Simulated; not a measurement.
# Pressure against volume in La3Hf2O3

It was reached by relaxing an invented guess, and it needn't be the stable form of this composition.

Computed with DFT PBE, scalar-relativistic, plane waves, PAW. Settings of the last relaxation (8-atom cell): 420 eV, 6×6×6 k points, Gaussian smearing of 0.10 eV, no spin polarisation.

```yaml
crystal:
  lattice:
    - [3.41987, 1.97446, 4.13212]
    - [-3.41987, 1.97446, 4.13212]
    - [0.00000, -3.94892, 4.13212]
  atoms:
    - { symbol: La, position: [0.50000, 0.50000, 0.00000] }
    - { symbol: La, position: [0.00000, 0.50000, 0.50000] }
    - { symbol: La, position: [0.50000, 0.00000, 0.50000] }
    - { symbol: Hf, position: [0.11436, 0.11436, 0.11436] }
    - { symbol: Hf, position: [0.88564, 0.88564, 0.88564] }
    - { symbol: O, position: [0.00000, 0.00000, 0.50000] }
    - { symbol: O, position: [0.50000, 0.00000, 0.00000] }
    - { symbol: O, position: [0.00000, 0.50000, 0.00000] }
```

The cell was set to several volumes, with shape and atoms relaxed at each where symmetry leaves them free. Pressure is positive in compression, and energies count from the lowest row. No row has a gap on its mesh.

```csv
row,V (Å³/atom),P (GPa),ΔE (meV/atom)
1,18.415,15.00,104.7
2,19.043,?,?
3,19.671,6.34,23.2
4,20.298,2.93,5.4
5,20.926,0.00,0.0
6,21.554,-2.50,5.2
7,22.182,-4.63,19.4
8,23.019,-6.99,50.2
```

Problem. Find B = −V·ΔP/ΔV from rows 4 and 6 and from rows 1 and 3, and from the two its slope B′ and its value B0 at zero pressure.

Solution. Rows 4 and 6 give −(20.298 + 21.554)/2 × (-2.50 − (2.93))/(21.554 − 20.298) = 90.5 GPa at a mean pressure of 0.22 GPa. Rows 1 and 3 give −(18.415 + 19.671)/2 × (6.34 − (15.00))/(19.671 − 18.415) = 131.3 GPa at a mean pressure of 10.67 GPa. So B′ = (131.3 − 90.5)/(10.67 − (0.22)) = 3.90 and B0 = 90.5 − 3.90 × (0.22) = 89.6 GPa. A third-order Birch–Murnaghan fit to all the energies gives B0 = 89.9 GPa and B′ = 4.2.

Problem. Estimate the pressure and energy of row 2.

Solution. From row 5, V0 = 20.926 × (1 + (0.00)/89.6) = 20.926 Å³/atom. Murnaghan's form P = (B0/B′)·[(V0/V)^B′ − 1] gives (89.6/3.90) × [(20.926/19.043)^3.90 − 1] = 10.21 GPa; the computed pressure is 10.33 GPa, so the estimate is off by -0.12 GPa. The work of compression from row 3, with the mean of the two pressures, gives ΔE = 23.2 + (10.21 + 6.34)/2 × (19.671 − 19.043)/160.2 × 1000 = 55.6 meV/atom (1 eV/Å³ = 160.2 GPa); the computed value is 55.5 meV/atom.

Spin–orbit coupling, which can matter for Hf, is left out. An odd number of electrons in the primitive cell allows no gap without spin; a larger cell or a magnetic state could open one. The cell is a metal run without spin; a magnetic state may lie lower. All volumes keep the k mesh of the relaxed cell. Symmetry constrained the relaxation, so the result can be a saddle point.

The compression curve is smooth: resistance to volume change grows as the cell shrinks, and the finite differences and the energy fit agree on a bulk modulus near 90 GPa with an ordinary pressure derivative. The energy accordingly rises more steeply on compression than on expansion, as expected when short-range repulsion outgrows cohesion. Nothing in the sampled range suggests an abrupt structural or electronic change along this branch.

The composition probably explains the moderate stiffness. Three oxide ions can take up only a minority of the valence electrons of lanthanum and hafnium, leaving the rest for metal-metal bonding and conduction, largely in d-derived states. The coordinates fit this picture: hafnium atoms form pairs closer than in the elemental metal, while oxygen bridges hafnium atoms at ordinary Hf–O bond lengths and lies rather far from lanthanum. This suggests a stiff Hf–O framework softened by more compliant lanthanum surroundings, well short of the rigidity of hafnium dioxide. With coordinates given at only one volume, how the compression is shared among these contacts remains open.

Wall time of the runs with 8 atoms in the input, where recorded: PBE cell relaxation (2 runs), 91 s to 3 min each; PBE fixed-volume relaxation (7 runs), 1.8 to 2.8 min each. They ran on one thread of Arm Neoverse V2. Launch command: `dft run input.yaml --threads 1 --pin off --max-ram 2560MiB --backend cpu --events-out ev --progress --plain --runs-dir out`. The times give a sense of scale, and aren't a controlled comparison. The hosts were shared, and the program was a development build.
